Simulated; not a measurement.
# Two states of KMnF3

```
Mn F K
1.0
     4.26326   -0.07512    0.01195
    -0.07512    4.21820   -0.05091
     0.01195   -0.05091    4.19470
Mn F K
1 3 1
Direct
  0.51338 0.48652 0.49190
  0.01686 0.48963 0.51428
  0.50402 0.01621 0.50152
  0.49890 0.50594 0.99296
  0.00716 0.99416 0.01024
```

Level: r2SCAN, with U_eff = 1.23 eV on Mn d (all-electron-ortho-atomic projectors); 500 eV; 4×4×4 (shifted by 0.5, 0.5, 0.5 steps) mesh; fermi-dirac occupations (width 0.1084 eV); the program, fixed geometry.

State A: no moments (no spin polarisation). State B: Mn1 up (collinear spin).

Compare the two self-consistent states.

State B is lower by 867.4 meV an atom at zero smearing; in free energy at this smearing B lies -853.4 meV an atom from A.

| state | free energy (meV/atom) | largest moment in a small sphere (μB) | net moment (μB/cell) | gap on mesh (eV) | pressure (GPa) | largest force (eV/Å) |
| --- | --- | --- | --- | --- | --- | --- |
| A | 853.4 | 0.00 | 0.00 | metal | -10.1 | 0.73 |
| B | 0.0 | 4.12 | 5.00 | 3.44 | -0.9 | 1.08 |

Origin: a strained cell with displaced atoms, so it need not be a known compound. Caveats: an odd or shifted mesh can miss the band edges, so this level's true gap may be smaller; odd electron count without spin polarisation, so a magnetic state may lie lower; the Fermi level lies in a narrow band between gaps, which spin or distortion may split; the k mesh is coarse if the cell is a metal.

Of two timed runs behind this (inputs of 5 atoms), the shorter took 64 s of wall time and the longer 81 s, on one thread (processor not recorded). The program was a development build.
